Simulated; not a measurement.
# Calculated Ti-49 nuclear quadrupole resonance for Ti5Ge3

Cell: a COD entry whose atoms were relaxed with PBE, the cell held.

Space group P6_3/mcm (No. 193); a = 7.5370, c = 5.2230 Å, γ = 120.00°.

| site | Wyckoff | site symmetry | x | y | z |
| --- | --- | --- | --- | --- | --- |
| Ti1 | 4d | 3.2 | 0.3333 | 0.6667 | 0.0000 |
| Ti5 | 6g | m2m | 0.2498 | 0.0000 | 0.2500 |
| Ge | 6g | m2m | 0.6102 | 0.0000 | 0.2500 |

One atom of each set is listed.

Level of theory: DFT, r2SCAN, plane waves and PAW, scalar-relativistic, 500 eV cutoff, Γ-centred 6×6×7 k-points, Fermi–Dirac smearing 0.05 eV.

Ti-49: I = 7/2, Q = 247.0 mb (year-2017 value). Static lattice, zero field.

Sites with a gradient: Ti1 (4 atoms; 8 Ti at 2.61–3.16 Å, 6 Ge at 2.67 Å); Ti5 (6 atoms; 5 Ge at 2.58–2.82 Å, 10 Ti at 3.16–3.26 Å).

Task: The simulated spectrum has lines at 0.676, 1.35, 1.67, 2.03, 3.33, 4.99 MHz. Sort them into the sets that belong together, and say which site each set most likely comes from.

Result: For I = 7/2 and η = 0 the lines are |C_Q|/14 times 1, 2 and 3; η shifts the lowest up most. Ti1: 0.676, 1.35, 2.03 MHz (|C_Q| = 9.46 MHz, η = 0.00). Ti5: 1.67, 3.33, 4.99 MHz (|C_Q| = 23.3 MHz, η = 0.04).

The sites follow from the calculation. An axis of threefold or higher order runs through Ti1, so V_zz lies along it and η is zero.

The run finds no gap above 0.1 eV (a metal, or nearly one), so the gradients can move by 10 % or more with the k-mesh.

The run behind this (16 atoms in its input) took 29 s on 4 threads of Intel Xeon Platinum 8375C (Ice Lake), with a peak memory of 2.2 GiB. Command: `dft run input.yaml --threads 4 --pin off --max-ram 8192MiB --backend cpu --events-out ev --progress --plain --runs-dir out`. The host was shared with other jobs. The program was a development build.
